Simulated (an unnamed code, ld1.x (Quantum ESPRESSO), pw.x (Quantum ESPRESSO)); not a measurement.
## From atom to crystal: PAW potential for nitrogen (N)

nitrogen (N), PAW, made with ld1.x (Quantum ESPRESSO) 7.5 (LDA (PW92), scalar-relativistic). Core [He], reference 2s2 2p3. Waves: 2s (bound): rcut 0.95, rcutus 1.05 bohr; 2s channel at -0.7 Ry: rcut 0.95, rcutus 1.05 bohr; 2p (bound): rcut 1.55, rcutus 1.95 bohr; 2p channel at 0.3 Ry: rcut 1.55, rcutus 1.95 bohr; 3d channel at 0.45 Ry: rcut 1.75, rcutus 2.20 bohr. Local part: all-electron potential smoothed inside 1.40 bohr (lloc = -2). Core correction: Bessel-smoothed model core inside 0.65 bohr. Augmentation charge: PSQ, inside the norm-conserving radii.

Atomic tests: cutoffs needed: 18 Ry and 30 Ry (the cutoffs (Ry, on a coarse ladder) from which the occupation-weighted sum of valence levels, in a spherical-Bessel basis at the reference potential, stays within 10 and 1 mRy of its value at 400 Ry); ghost test: no extra level below or beside the all-electron valence levels (s, p, d, f tested) (spherical-Bessel basis up to 400 Ry, 20 bohr box); largest excitation error: +48 meV (all-electron minus pseudo) for 2s2 2p0, out of 7 test configurations.

Crystal test: fcc N in pw.x 7.5, no spin, 18³ k-points, Fermi–Dirac smearing 0.01 Ry, cutoffs 40/440 Ry. The reference is all-electron LAPW (unnamed code) with the same functional, mesh and smearing; V0 and B0 come from Birch–Murnaghan fits to the pressures at five volumes. Errors are pseudo minus all-electron; Δ is the rms difference of the E(V) curves that follow from these fits, minima aligned, over ±6 % about the mean V0. Mesh and smearing are coarse, so the numbers serve the comparison and aren't converged zero-temperature values; the lattice is a test structure that the element need not adopt. Spin polarisation is left out.

All-electron: a0 = 3.046 Å (V0 = 7.06 Å³/atom), B0 = 220.9 GPa.

Problem. How far does the potential miss the all-electron equation of state?

Solution. mean pressure error (GPa): +0.31; a0 (Å): 3.047; a0 error (%): +0.05; B0 error (%): -0.0; Δ (meV/atom): 0.5. The largest radius (2.20 bohr) exceeds half the bond length (2.04 bohr), so the spheres overlap, which is one possible source of error among others.

```json
{"V (Å³/atom)": "6.716", "P all-electron (GPa)": "12.35", "P pseudo (GPa)": "12.73"}
{"V (Å³/atom)": "6.892", "P all-electron (GPa)": "5.69", "P pseudo (GPa)": "6.03"}
{"V (Å³/atom)": "7.069", "P all-electron (GPa)": "-0.19", "P pseudo (GPa)": "0.12"}
{"V (Å³/atom)": "7.246", "P all-electron (GPa)": "-5.36", "P pseudo (GPa)": "-5.08"}
{"V (Å³/atom)": "7.422", "P all-electron (GPa)": "-9.91", "P pseudo (GPa)": "-9.65"}
```

Problem. At the middle volume, how do free energy and pressure move when the wave cutoff is lowered (ecutrho held at 440 Ry)?

Solution.

| cutoff (Ry) | shift of F (meV/atom) | shift of P (GPa) |
| --- | --- | --- |
| 18 | +54.6 | -3.88 |
| 24 | +22.7 | -1.01 |
| 32 | +4.0 | -0.66 |

The run at the middle volume (195 k-points, 5 iterations) took about 5.1 s on one core of a shared host (Neoverse-V1, 32 threads, 247 GiB, load 19).
